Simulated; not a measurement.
# Formation energy of Th3N4

Level of theory: DFT, PBE, scalar-relativistic, no spin polarisation; plane waves to 420 eV with PAW datasets, 8×8×8 k-mesh, Gaussian smearing of 0.05 eV. The datasets are the program's generated set soft_2.

The start was a prototype's sites filled with these elements; the Crystallography Open Database holds the compound in this structure.

Symmetry: R-3m, No. 166, trigonal system. The conventional cell has a = 3.879 Å, b = 3.879 Å, c = 27.481 Å, α = 90.00°, β = 90.00°, γ = 120.00°. Th (site symmetry -3m) is surrounded by 6 N at 2.54 Å. Th (site symmetry 3m) is surrounded by 4 N at 2.31 to 2.45 Å. Around N (site symmetry 3m) lie 4 Th at 2.31 to 2.45 Å. N (site symmetry 3m) has 6 Th at 2.54 to 2.91 Å as nearest neighbours. (Shells end 15 % past the nearest neighbour.)

The elements were computed in their standard states (gases as isolated molecules) with the same datasets, cutoff and functional (metals past bismuth relaxed, though not below 94.5 % of their measured volumes, the rest of the way estimated from pressure and bulk modulus). Absolute energies hang on the potentials; compare differences alone.

Energy of the relaxed cell (7 atoms, smearing extrapolated to zero): -41248.121 eV. Elements, in eV/atom: Th -13233.677, N -384.013.

Q: What is the formation energy?

A: [-41248.121 − (3 × -13233.677 + 4 × -384.013)] / 7 = -1.58 eV/atom, or -152 kJ per mole of atoms.

The value is for 0 K, without zero-point energy and without any correction for the binding of gas molecules. The functional's error in the binding of N₂ enters directly. A negative value shows stability against the elements alone, not against other compounds or structures.

Bader charges against formal ones: Th +2.28 (+4), N −1.71 (−3). The cations give up 57 % of the formal charge; Bader charges stay under formal ones because the anions' density reaches into the cations' basins, the more so the higher the formal charge and the softer the anion.

Formal charges Th⁴⁺, N³⁻ balance and leave closed shells on every ion, so a band insulator is expected, and the gap is 1.45 eV.

Semilocal functionals underestimate band gaps, commonly by a third or more. Spin–orbit coupling, which matters for such heavy elements, is left out.

Wall-clock times with 7 atoms in the input, where recorded: PBE fixed-volume relaxation (7 runs), 26 to 33 s each; PBE single point, 35 s. They ran on 4 threads of Arm Neoverse V2. Launch command: `dft run input.yaml --threads 4 --pin off --max-ram 6144MiB --backend cpu --events-out ev --progress --plain --runs-dir out`. Each time covers all that its run computed. The hosts were shared, and the program was a development build.
